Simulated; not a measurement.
AlB3P4, ordered on the zincblende lattice (P-43m) with 8 atoms a cell, relaxed with r2SCAN: it is cubic, P-43m (No. 215); a = 4.803 Å in the conventional setting, 13.85 Å³ an atom. B has 4 P at 2.04 Å; P has 3 B at 2.04 Å and 1 Al at 2.23 Å; Al has 4 P at 2.23 Å. The primitive cell holds 8 atoms in 110.81 Å³. Note: simulated data, non-magnetic, for a generated structure that need not be the stable one.

Computed values: HSE06 (4×4×4) gives a least gap of 1.68 eV and a least direct gap of 1.74 eV. r2SCAN's ε∞ is 9.14.

Question: What is the density?

Answer: The cell holds 3 B, 4 P, 1 Al: M = 3×10.810 + 4×30.974 + 1×26.982 = 183.31 u in V = 110.81 Å³. ρ = 1.66054 × M/V = 1.66054 × 183.31/110.81 = 2.747 g/cm³, for the static r2SCAN lattice.

Question: At what wavelength does absorption set in by HSE06, excitons left aside?

Answer: λ = 1239.84 eV nm/E: 738 nm for the least gap, where it needs phonons and is weak, and 713 nm for direct transitions.

Question: What refractive index and reflectivity at normal incidence follow, below the gap and above the phonons?

Answer: n = √9.14 = 3.023; R = ((n − 1)/(n + 1))² = (2.023/4.023)² = 25.3 % a face.

The meshes of the hybrids are coarse, so their gaps aren't converged to the digits shown.

Run times: 5 timed runs behind this (inputs of 8 atoms) took 3.9 to 40 s of wall time each (median 13 s), on 4 threads of Arm Neoverse V1. Among them: r2SCAN relaxation, 13 s; HSE06 single point, 40 s. The times give a sense of scale, and aren't a controlled comparison. The hosts were shared, so the times are rough. The program was a development build.
